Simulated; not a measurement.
The calculation used DFT PBE, scalar-relativistic, plane waves, PAW. All cells share a 420 eV cutoff and Γ-centred k meshes spaced at most about 0.3 Å⁻¹ (about 0.25 or finer for metals, 2π included). No spin polarisation.

Each guess is relaxed in cell and atoms at zero pressure, on a coarse mesh first where it starts far from rest and then on a converged one. The steps can't lower the symmetry of the start, but it can rise. Energies are static (0 K, no zero-point motion).

Two unrelaxed guesses for BaP4:

A.

Space group P6/mmm (No. 191). a = 4.707 Å, b = 4.707 Å, c = 6.016 Å, α = 90.00°, β = 90.00°, γ = 120.00°
```json
{"atom": "Ba", "site": "1a", "symmetry": "6/mmm", "x": "0.0000", "y": "0.0000", "z": "0.0000"}
{"atom": "P", "site": "3f", "symmetry": "mmm", "x": "0.5000", "y": "0.0000", "z": "0.0000"}
{"atom": "P", "site": "1b", "symmetry": "6/mmm", "x": "0.0000", "y": "0.0000", "z": "0.5000"}
```

B.

Space group Pm-3m (No. 221). a = 6.357 Å, b = 6.357 Å, c = 6.357 Å, α = 90.00°, β = 90.00°, γ = 90.00°
```json
{"atom": "Ba", "site": "1a", "symmetry": "m-3m", "x": "0.0000", "y": "0.0000", "z": "0.0000"}
{"atom": "P", "site": "3c", "symmetry": "4/mm.m", "x": "0.0000", "y": "0.5000", "z": "0.5000"}
{"atom": "P", "site": "1b", "symmetry": "m-3m", "x": "0.5000", "y": "0.5000", "z": "0.5000"}
```

Task: Where do they end, and which end is lower?

Result: B ends lower, by 1.20 eV/atom. A: P6/mmm at 23.1 Å³/atom → P6/mmm at 34.5 Å³/atom; B: Pm-3m at 51.4 Å³/atom → Pm-3m at 21.4 Å³/atom. Counting P atoms around Ba (those within 1.25 times the shortest such distance or 1.15 times the sum of covalent radii; a plus sign parts nearer from farther groups), the end of A has Ba 8 and the end of B has Ba 12+8. The end of B holds P–P bonds in all directions (shortest 2.38 Å); in the end of A the shortest P–P distance is 2.92 Å. End of A. Conventional cell: a = 5.837 Å, c = 5.846 Å. Ba is surrounded by 8 P at 2.92 Å; around P on a site of symmetry mmm lie 4 P at 2.92 Å and 2 Ba at 2.92 Å; P on a site of symmetry 6/mmm has 2 Ba at 2.92 Å. End of B. Conventional cell: a = 4.750 Å. Ba has 12 P at 3.36 Å and 8 P at 4.11 Å; around P on a site of symmetry 4/mmm lie 2 P at 2.38 Å, 4 Ba at 3.36 Å and 8 P at 3.36 Å; around P on a site of symmetry m-3m lie 6 P at 2.38 Å.

Ends held by symmetry can be saddle points.
